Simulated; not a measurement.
Is this MgNi5Se6 structure a true minimum?

The cell was found from a structure generator's guess, not taken from experiment.

All numbers below come from an electronic-structure code, DFT PBE, scalar-relativistic, plane waves, PAW. Plane waves to 420 eV, a k mesh through Γ of 10×10×4 on the computed 12-atom cell and Gaussian smearing (0.10 eV); no spin polarisation.

The cell below (12 atoms, space group P-4m2 (No. 115)) is relaxed within its symmetry.

```xyz
12
Lattice="3.8705 0.0000 0.0000 0.0000 3.8705 0.0000 0.0000 0.0000 16.1744" Properties=species:S:1:pos:R:3 pbc="T T T"
Mg    0.0000    0.0000    0.0000
Ni    0.0000    0.0000   10.6395
Ni    1.9352    1.9352   13.1993
Ni    1.9352    1.9352    2.9751
Ni    0.0000    0.0000    5.5349
Ni    1.9352    1.9352    8.0872
Se    1.9352    0.0000   14.4954
Se    0.0000    1.9352    1.6791
Se    1.9352    0.0000    4.2583
Se    0.0000    1.9352    6.8125
Se    1.9352    0.0000    9.3619
Se    0.0000    1.9352   11.9161
```

For the test it was strained at random (σ = 1.5 % a component), the atoms were moved at random (σ = 0.10 Å), and all was relaxed again on a coarse 6×6×2 mesh (in the run’s order of axes) with 0.20 eV smearing, with no symmetry imposed.

No Hubbard U is applied to the 3d shell of Ni. Trial moments died out on the coarse mesh, so the last step has no spin; another magnetic start might hold.

Problem. Does it come back?

Solution. It returns, within 1 meV/atom of the unmoved cell on that mesh and with the same symmetry when read at 0.1 Å (P1 at 0.01 Å, so small strains and shifts remain). So it is stable against the distortions that fit this cell and that this random move excites. Modes that don't fit the cell aren't tested.

Wall-clock times with 12 atoms in the input, where recorded: PBE single point (2 runs), 7.7 to 12 s each; PBE cell relaxation (2 runs), 1.9 to 2.2 min each. They ran on 4 threads of Intel Xeon 6975P-C (Granite Rapids). Launch command: `dft run input.yaml --threads 4 --pin off --max-ram 8192MiB --backend cpu --events-out ev --progress --plain --runs-dir out`. This isn't a like-for-like benchmark. The hosts were shared, so the times are rough. The program was a development build.
